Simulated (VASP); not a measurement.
Runs of VASP 6.6.1 on HfS2. The cell holds a slab with vacuum, 3 atoms: a = 3.672 Å, b = 3.672 Å, c = 18.000 Å, α = 90.00°, β = 90.00°, γ = 120.00°. The cell was built by a generator and needn't be a form met in nature.

```tsv
cell	k mesh	smearing	gap on the mesh (eV)	largest force (eV/Å)
P-3m1, 70.05 Å³/atom	6 × 6 × 1	gaussian 0.1 eV	1.08	1.16
P-3m1, 111.81 Å³/atom	6 × 6 × 1	gaussian 0.1 eV	1.14	0.05
P-3m1, 111.81 Å³/atom	9 × 9 × 1	gaussian 0.02 eV	(a)	0.04
P-3m1, 111.53 Å³/atom	9 × 9 × 1	gaussian 0.02 eV	1.14	0.05
```

Alike in all rows: task single point; level PBEsol; potentials or basis VASP PAW PBE potentials, release 64 (Hf_pv, S); no spin polarisation; cutoff (eV) 520.

Task: Fill in the values left out.

Result: (a) 1.16.

Caveats: the PAW data sets were made with another functional, which shifts forces and pressure a little; spin-orbit coupling is left out, which moves the levels of the heavy elements.

A k mesh can miss the band edges, and the runs leave out spin-orbit coupling on Hf.

Run times: 4 timed runs behind this (PBEsol single point; inputs of 3 atoms) took 46 s to 1.9 min of wall time each, on one MPI rank of Intel Xeon Platinum 8259CL (Skylake/Cascade Lake). Launch command: `mpirun -np 1 vasp_std > vasp.out`. The hosts were shared with other jobs, which can slow a run.
